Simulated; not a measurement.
input.yaml

```yaml
crystal:
  lattice:
    - [14.0, 0.0, 0.0]
    - [0.0, 14.4, 0.0]
    - [0.0, 0.0, 14.8]
  atoms:
    - { symbol: Th, position: [0.5, 0.5, 0.5], spin: 4.0 }
  symmetry: { detect: false, time_reversal: true }
hamiltonian:
  xc: rpbe
  pseudopotentials:
    kind: paw
    paw:
      Th: "pseudopotentials/Th.paw"
basis:
  ecutwfc: 420
  fft_grid_basis: typed
kpoints:
  mp_grid: { grid: [1, 1, 1], shift: [0, 0, 0] }
magnetization:
  spin_polarized: true
scf:
  occupations: { method: fermi_dirac, width: 0.01 }
```

Terminal output

```
Warning: where an SCF of this run starts from atoms to list the orders of its open shells, Th (site 0, from 0) starts with 0.37 μB on its 5f shell and 1.63 μB on its 6d shell, in the place of the 4.00 μB that the deck gives it: its open shells can hold no more by Hund's first rule. To start from spheres of the given moment, type scf.initial_density.shell_occupations: []
Engine: dft, aarch64-unknown-linux-gnu
Pseudopotentials: kind: paw
Pseudopotential: Th, paw, valence charge 12, recommended cutoff 420 eV (normal) 
Functional definition: RPBE
  parameter kappa = 0.804
  parameter beta = 0.06672455060314922
  exchange = rpbe_x(kappa = kappa, mu = beta*pi^2/3)
  correlation = pbe_c(beta = beta)
Crystal: 1 atoms, lattice volume = 2983.680 Å³
Basis set: ecut = 420 eV, 58327 PW (Γ)
Bands: 12, of which v1, the nominal top of the filled ones, is band 6 counted from 1 (5 counted from 0)
Symmetry: 1 space group operations
k-points: 1
Non-local potential: Th, projectors of the file, l = 0: 3, l = 1: 2, l = 2: 2, l = 3: 3
PAW form: soft (Blöchl's): semilocal exchange-correlation on the pseudo side does not see the compensation charge
PAW frozen core: Th, regenerated for the run's functional, and the local potential with it (the file was generated under x = pbe(κ = 0.804, μ = 0.2195149727645171), c = pbe(β = 0.06672455060314922))
PAW one-centre angular grid: Th, 590 points (default); XC on 64 Gauss nodes
Initial density: superposition of atomic densities (neutral atoms: chi_scale 0, normalization atom)
Starting moments: Σ|m| = 4 μB on 1 of 1 site
Initial wavefunctions: pseudopotential atomic-orbital guess
Functional: x = rpbe, c = pbe(β = 0.06672455060314922)
iter 1 solved again at ethr=6.36e-6 eV; its pass at ethr=3.10e-3 eV (dr2=7.64e-4 eV) is discarded
SCF iter   1: F=—  HF=-13245.626468 eV  |F-HF|=—  |Δ(HF+E_count)|=         —  Δρ=2.66e-4 (↑2.66e-4 ↓1.50e-4)  dr2=7.07e-4  dr2_m=1.07e-3  M=2.000 μB ∫|m|=2.000 μB  β_m=0.65  ethr=6.36e-6  ⟨swp⟩=6.5  Hψ=691  notcnv=0
Mixer restart at iter 1: flushing history
automatic band count: the SCF goes on with 16 bands, as 12 were too few: the levels above may hold too much charge
automatic band count: the SCF goes on with 24 bands, as 16 were too few: the levels above may hold too much charge
spin=Collinear: Resta preconditioning applied to the charge; magnetization (m = ρ↑ − ρ↓) channel mixes plain (no charge-response kernel on spin).
SCF iter   2: F=—  HF=-13245.630841 eV  |F-HF|=—  |Δ(HF+E_count)|=   4.37e-3  Δρ=1.68e-4 (↑1.68e-4 ↓7.61e-5)  dr2=4.11e-4  dr2_m=3.44e-4  M=2.000 μB ∫|m|=2.000 μB  β_m=0.65  ethr=5.89e-6  ⟨swp⟩=7.5  Hψ=152  notcnv=0
...
SCF iter  29: F=—  HF=-13246.063521 eV  |F-HF|=—  |Δ(HF+E_count)|=   7.18e-6  Δρ=3.94e-6 (↑3.94e-6 ↓2.21e-6)  dr2=1.18e-6  dr2_m=9.95e-8  M=0.000 μB ∫|m|=2.509 μB  ethr=1.99e-11  ⟨swp⟩=10.5  Hψ=360  notcnv=0
SCF iter  30: F=—  HF=-13246.063521 eV  |F-HF|=—  |Δ(HF+E_count)|=   1.09e-7  Δρ=1.17e-6 (↑1.17e-6 ↓9.41e-7)  dr2=7.87e-8  dr2_m=1.99e-8  M=0.000 μB ∫|m|=2.509 μB  ethr=1.99e-11  ⟨swp⟩=1.5  Hψ=157  notcnv=0
SCF iter  31: F=—  HF=-13246.063521 eV  |F-HF|=—  |Δ(HF+E_count)|=   7.70e-8  Δρ=3.65e-7 (↑3.65e-7 ↓2.97e-7)  dr2=1.02e-8  dr2_m=1.39e-9  M=-0.000 μB ∫|m|=2.509 μB  ethr=1.99e-11  ⟨swp⟩=1.5  Hψ=137  notcnv=0
SCF iter  32: F=—  HF=-13246.063521 eV  |F-HF|=—  |Δ(HF+E_count)|=   9.50e-8  Δρ=3.02e-7 (↑2.04e-7 ↓3.02e-7)  dr2=4.40e-9  dr2_m=1.13e-9  M=-0.000 μB ∫|m|=2.509 μB  ethr=1.99e-11  ⟨swp⟩=2.5  Hψ=172  notcnv=0
SCF iter  33: F=—  HF=-13246.063523 eV  |F-HF|=—  |Δ(HF+E_count)|=   2.44e-6  Δρ=1.21e-6 (↑1.21e-6 ↓1.13e-6)  dr2=1.25e-7  dr2_m=1.28e-8  M=-0.000 μB ∫|m|=2.509 μB  ethr=1.99e-11  ⟨swp⟩=7.5  Hψ=317  notcnv=0
SCF iter  34: F=—  HF=-13246.063529 eV  |F-HF|=—  |Δ(HF+E_count)|=   6.09e-6  Δρ=1.41e-6 (↑9.57e-7 ↓1.41e-6)  dr2=6.42e-8  dr2_m=2.67e-8  M=-0.000 μB ∫|m|=2.509 μB  ethr=1.99e-11  ⟨swp⟩=10.0  Hψ=351  notcnv=0
SCF iter  35: F=—  HF=-13246.063535 eV  |F-HF|=—  |Δ(HF+E_count)|=   5.74e-6  Δρ=1.05e-6 (↑1.05e-6 ↓9.16e-7)  dr2=5.20e-8  dr2_m=1.39e-8  M=-0.000 μB ∫|m|=2.509 μB  ethr=1.99e-11  ⟨swp⟩=10.0  Hψ=349  notcnv=0
SCF iter  36: F=—  HF=-13246.063542 eV  |F-HF|=—  |Δ(HF+E_count)|=   6.34e-6  Δρ=2.83e-6 (↑2.64e-6 ↓2.83e-6)  dr2=8.70e-7  dr2_m=5.64e-8  M=-0.000 μB ∫|m|=2.509 μB  ethr=1.99e-11  ⟨swp⟩=10.5  Hψ=360  notcnv=0
SCF iter  37: F=—  HF=-13246.063542 eV  |F-HF|=—  |Δ(HF+E_count)|=   3.31e-8  Δρ=6.94e-7 (↑5.06e-7 ↓6.94e-7)  dr2=3.99e-8  dr2_m=5.08e-9  M=-0.000 μB ∫|m|=2.509 μB  ethr=1.99e-11  ⟨swp⟩=2.0  Hψ=151  notcnv=0
SCF iter  38: F=-13246.063542 eV  HF=-13246.063542 eV  |F-HF|=7.20e-10  |Δ(HF+E_count)|=   6.18e-8  Δρ=2.40e-7 (↑2.19e-7 ↓2.40e-7)  dr2=3.82e-9  dr2_m=9.10e-10  M=-0.000 μB ∫|m|=2.509 μB  ethr=1.99e-11  ⟨swp⟩=1.0  Hψ=126  notcnv=0
SCF iter  39: F=-13246.063542 eV  HF=-13246.063542 eV  |F-HF|=7.28e-10  |Δ(HF+E_count)|=    0.00e0  Δρ=2.40e-7 (↑2.19e-7 ↓2.40e-7)  dr2=3.82e-9  dr2_m=9.10e-10  M=-0.000 μB ∫|m|=2.509 μB  ethr=1.99e-11  ⟨swp⟩=1.0  Hψ=126  notcnv=0
SCF 2 converged in 39 iterations: F = -13246.063542 eV  dr2 = 3.82e-9
SCF converged after 85 iterations
Stability not told: the SCF's own minimisation came to no verdict on its close, and a probe of this close did not settle it; the lowest value that the minimisation read is 8.8e-3 (residual 7.7e-3): no lower mode is shown, and none is ruled out
Magnetization: 2.0000 μB (7.0000 up, 5.0000 down)
Absolute magnetization: 2.5132 μB (∫|ρ↑−ρ↓|, with the PAW one-centre terms)
Spin contamination: 0.2433 ħ² per cell (⟨S²⟩ above its minimum at these occupations)
Per-site moments (μB) at R_I (Å): [(1.999960705457294, 5.775)]
Free energy (F): -13246.070957 eV
Harris-Foulkes:  -13246.070957 eV  (|F-HF|=5.01e-9)
Internal energy: -13246.070957 eV  (E = F + TS)
E sigma→0 (E₀):  -13246.070957 eV
Fermi energy:    -2.772103 eV
--- Per-component energies (eV) ---
  E_band       = -234.102133
  E_kinetic    = 217.413481
  E_local      = -1545.495513  (includes V_loc(G=0)·N_el)
  E_nonlocal   = 163.825739
  E_hartree    = 572.818770
  E_xc         = -381.551066
  E_vxc        = -166.471265  (∫ρ·V_xc dr)
  E_paw        = -12068.871835  (= ΣΔE_a)
  E_vpaw       = -49.012593  (= ΣTr[D̂ρ^β])
  E_aug_tail   = -0.000000  (compensation charges beyond the density's cutoff)
  E_ewald      = -204.172675
  E_core_change = -0.037858  (= ΣΔE_core)
  E_smearing   = -0.000000  (= −TS)
  E_closure    = 0.000000  (closes the sum)
  Σ components = -13246.070957   (vs F -13246.070957, Δ=0.00e0)
--- Band table (eV) ---
  k-point 0 ↑: bands = ["-44.3858", "-22.3570", "-22.2606", "-22.2384", "-4.0958", "-3.1365", "-2.9628", "-2.5813", "-2.5299", "-2.5216", "-2.5154", "-2.4877", "-2.4654", "-2.4100", "-2.4075", "-2.3167", "-2.1666", "-1.0886", "-1.0324", "-0.8714", "-0.1083", "0.4841", "0.5570", "0.8226"]
  k-point 0 ↓: bands = ["-43.9842", "-21.8954", "-21.8083", "-21.3836", "-3.5935", "-2.3695", "-2.3591", "-2.2241", "-2.2168", "-2.0751", "-2.0104", "-1.9581", "-1.9530", "-1.8963", "-1.7048", "-1.4105", "-1.3361", "-0.9149", "-0.7099", "-0.3963", "-0.0383", "0.5410", "0.6267", "0.8661"]
```

Launched by

```sh
dft run input.yaml --threads 4 --pin off --max-ram 8192MiB --backend cpu --events-out ev --progress --plain --runs-dir out
```

On 4 threads of Arm Neoverse V1 (shared host) this took about 270 s of wall time and 1000 s of CPU time, with 1.6 GiB at the peak.
